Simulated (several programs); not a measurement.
## Many methods on one cell: ZrSe2 (1T monolayer)

ZrSe2 (1T monolayer), relaxed with r2SCAN in the unnamed code, was computed with several methods. The sheet's in-plane cell has a = 3.811 Å, b = 3.811 Å (γ = 120.0°), and its outermost atoms lie 3.12 Å apart along the normal. Zr has 6 Se at 2.70 Å; Se has 3 Zr at 2.70 Å. Note: simulated data, non-magnetic, for a generated structure that need not be the stable one.

```
CELL_PARAMETERS angstrom
3.81130 0.00000 0.00000
-1.90565 3.30068 0.00000
0.00000 0.00000 30.81404
ATOMIC_POSITIONS crystal
Zr 0.00000 0.00000 0.29207
Se 0.33333 0.66667 0.34270
Se 0.66667 0.33333 0.24145
```
Two periodic directions, a and b.

Gaps and times are for a single point on this cell. Times are rough, from shared hosts (AMD EPYC 7R13 Processor; Arm Neoverse V1; NVIDIA H100 80GB HBM3), and each method has its own mesh and cell size. PM6 (MOPAC), PM7 (MOPAC), GFN1-xTB (tblite), GFN2-xTB (tblite) treat a cluster of cells at its zone centre, which samples few k points: where these miss a band edge, the gap comes out too large for that reason alone. Gaps from k meshes are read at a limited set of points (mesh, symmetry points, PBE's band edges), so each method's own least gap may be somewhat smaller. xTB and the PM methods were fitted mostly to molecules, and can miss a solid's gap by electronvolts. Minimal bases can be far off for gaps. Times of the plane-wave ladder aren't listed, since it ran on unlike processors and cards. GLLB-SC's gap includes the derivative discontinuity. d marks a direct gap, i an indirect one (no mark: not told apart).

```
                              method              kind  gap (eV)  atoms computed  processor time
                   GFN1-xTB (tblite)     tight binding      0.53         cluster               –
                   GFN2-xTB (tblite)     tight binding      1.10         cluster               –
                         PM6 (MOPAC)    semi-empirical      3.65         cluster               –
light PBE (260 eV and a coarse mesh)  light plane-wave    0.57 i               3           4.5 s
                         PM7 (MOPAC)    semi-empirical      2.92         cluster               –
                                 LDA         semilocal    0.51 i               3               –
              PBE/single zeta (GPAW)       small basis    0.61 i               3               –
                                 PBE         semilocal    0.58 i               3               –
                             PBE+SOC         semilocal    0.43 i               3               –
                             r2SCANh            hybrid    1.38 i               3               –
                              r2SCAN         semilocal    0.90 i               3               –
                             LC-ωPBE            hybrid    5.59 i               3               –
                                PBE0            hybrid    1.90 i               3               –
                               HSE06            hybrid    1.26 i               3               –
                      GLLB-SC (GPAW)   model potential      1.43               3               –
                           HSE06+SOC            hybrid    1.08 i               3               –
```

Against HSE06 (1.26 eV) and with closed or daggered gaps left aside, the nearest gap at the points sampled is that of r2SCANh (+0.12 eV) and the farthest that of LC-ωPBE (+4.33 eV). HSE06 is only a yardstick of convenience, and nearness to it can be luck.

Only the rows marked +SOC include spin-orbit coupling.
